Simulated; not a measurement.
Elements on the sites of an ideal zinc blende lattice, at a guessed lattice constant:

```xyz
20
Lattice="2.7147 2.7147 5.4294 -2.7147 -2.7147 5.4294 8.1441 -5.4294 2.7147" Properties=species:S:1:pos:R:3 pbc="T T T"
Al    8.1441   -2.7147    5.4294
Al    2.7147   -2.7147    5.4294
P     4.0721   -4.0721    9.5015
P     6.7868   -4.0721    6.7868
P     6.7868   -4.0721   12.2162
P    -1.3574   -1.3574    6.7868
P     1.3574   -1.3574    9.5015
P     4.0721   -1.3574    6.7868
P     1.3574   -4.0721    6.7868
P     4.0721   -4.0721    4.0721
P     1.3574    1.3574    6.7868
P     1.3574   -1.3574    4.0721
Ga    5.4294   -2.7147    2.7147
Ga    2.7147    0.0000    2.7147
Ga    5.4294    0.0000    5.4294
Ga    0.0000    0.0000    5.4294
Ga    2.7147    0.0000    8.1441
In    0.0000    0.0000    0.0000
In    5.4294   -2.7147    8.1441
Tl    5.4294   -5.4294    5.4294
```

Cell and atoms were relaxed without symmetry on coarser meshes and computed once more. The calculation used an electronic-structure code, DFT PBE, scalar-relativistic, plane waves, PAW.

Plane waves to 420 eV, a k mesh through Γ of 4×4×3 on the computed 20-atom cell and Gaussian smearing (0.02 eV); no spin polarisation.

The relaxation ran on 2×2×2 (shifted) k points with a smearing of 0.1 eV, from sites shaken by 0.02 Å.

Problem. What does the relaxation give?

Solution. A volume of 22.58 Å³/atom and a gap on the mesh of 1.19 eV. It lies 0.35 eV/atom below the elements' standard states (static lattices, no corrections for gases). The atoms leave their sites by 0.12 Å (root mean square) and 0.23 Å at most, and the cell stretches by up to 0.7 % at fixed volume.

```
CELL_PARAMETERS angstrom
2.84065 2.84356 5.61281
-2.84397 -2.84564 5.61551
8.49062 -5.65423 2.80563
ATOMIC_POSITIONS crystal
Al 0.60225 0.00228 0.80112
Al 0.30575 0.49969 0.38874
P 0.56817 0.89441 0.60282
P 0.48823 0.36462 0.81458
P 0.97324 0.89658 0.78466
P 0.39595 0.86873 0.99987
P 0.76240 0.86695 0.21380
P 0.67097 0.36732 0.39074
P 0.17438 0.87084 0.39532
P 0.09782 0.36360 0.57819
P 0.85502 0.38681 0.01602
P 0.27008 0.37315 0.19917
Ga 0.20731 0.00061 0.58773
Ga 0.39842 0.99875 0.20176
Ga 0.79784 0.99943 0.40224
Ga 0.49564 0.50145 0.00899
Ga 0.89644 0.49998 0.20623
In 0.99987 0.99778 0.00358
In 0.69953 0.50108 0.59832
Tl 0.09969 0.49917 0.79741
```

The final mesh leaves forces up to 0.08 eV/Å and stresses up to 0.5 GPa: the relaxation ran on a coarser mesh, so the cell's shape, its bonds and its energy belong partly to that mesh.

Spin-orbit coupling is left out, which matters for the bands of heavy elements. The gap is read on a mesh, which can miss the band edges, so it can be too wide.

Cost: 2 runs of about 2.4 core-minutes in all (earlier runs that led there not counted), on AMD EPYC 9R45 (Zen 5) (shared hosts).